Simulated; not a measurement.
Computed with DFT PBE, scalar-relativistic, plane waves, PAW. Settings: cutoff 420 eV, Γ-centred meshes spaced at most about 0.3 Å⁻¹, and about 0.25 Å⁻¹ or finer for metals (2π included), Gaussian smearing. No spin polarisation in the final relaxations.

Temperature and zero-point effects are left out. All come from trial cells, and lower structures may exist.

Question: These unrelaxed guesses for MoRu₅ are each relaxed within their symmetry. Order them by the energy at which they end, lowest first.
A.

```
Mo Ru
1.0
     2.71431    0.00000    0.00000
    -1.35716    2.35066    0.00000
     0.00000    0.00000   13.29737
Mo Ru
1 5
Direct
  0.00000 0.00000 0.50000
  0.66667 0.33333 0.66667
  0.33333 0.66667 0.33333
  0.66667 0.33333 0.16667
  0.00000 0.00000 0.00000
  0.33333 0.66667 0.83333
```

B.

```
Mo Ru
1.0
     4.71607    0.00000    0.00000
    -2.35803    4.08423    0.00000
     0.00000    0.00000    4.40480
Mo Ru
1 5
Direct
  0.00000 0.00000 0.00000
  0.33333 0.66667 0.00000
  0.66667 0.33333 0.00000
  0.66667 0.66667 0.50000
  0.33333 0.00000 0.50000
  0.00000 0.33333 0.50000
```

C.

```
Mo Ru
1.0
     2.72067    0.00000    0.00000
    -1.36033    2.35617    0.00000
     0.00000    0.00000   13.23531
Mo Ru
1 5
Direct
  0.33333 0.66667 0.50000
  0.66667 0.33333 0.00000
  0.66667 0.33333 0.33333
  0.66667 0.33333 0.66667
  0.33333 0.66667 0.83333
  0.33333 0.66667 0.16667
```

Answer: B (ends in P-62m, 0 meV/atom), C (ends in P-6m2, 61 meV/atom), A (ends in P-3m1, 163 meV/atom).

Cells relaxed within their symmetry can be saddle points. Some candidate types were left out of the draw beforehand, so a known form may be missing.

Run times: 3 of the runs behind this (PBE cell relaxation; inputs of 6 atoms) took 2.7 to 3.4 min of wall time each, on one thread of Intel Xeon Platinum 8259CL (Skylake/Cascade Lake). Launch command: `dft run input.yaml --threads 1 --pin off --max-ram 2560MiB --backend cpu --events-out ev --progress --plain --runs-dir out`. The hosts were shared, so the times are rough. The program was a development build.
